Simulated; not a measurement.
GeSe, 2 atoms in the cell. The structure is cubic, space group F-43m (No. 216). Conventional cell: a = 6.348 Å, b = 6.348 Å, c = 6.348 Å, α = 90.00°, β = 90.00°, γ = 90.00°. Ge (site symmetry -43m) has 4 Se at 2.75 Å as nearest neighbours. Se (site symmetry -43m) is surrounded by 4 Ge at 2.75 Å. The cell was built by a generator and needn't be a form met in nature.

- Program: an electronic-structure code
- Task: band structure
- Functional: HSEsol
- Potentials or basis: built-in PAW
- Cutoff: 420 eV (not typed: the program's choice for these potentials)
- k mesh: 4 × 4 × 4
- Occupations: fermi-dirac, width 0.05 eV
- Spin: no spin polarisation
- Path: [["G", "X", "W", "K", "G", "L", "U", "W", "L", "K"], ["U", "X"]]
- Points for each segment of the path: 4

Hardware: 1 × NVIDIA H100 80GB HBM3 with 2 threads of AMD EPYC 7R13 Processor (Zen 3), with other jobs on the host.

Question: How long does it take, and how much memory?

Answer: Wall time 25 s on 1 × NVIDIA H100 80GB HBM3 with 2 threads of AMD EPYC 7R13 Processor (Zen 3) (shared host), peak memory 1.8 GiB. Counts: scf iterations 19, plane waves 1243, k points 8, bands 21.
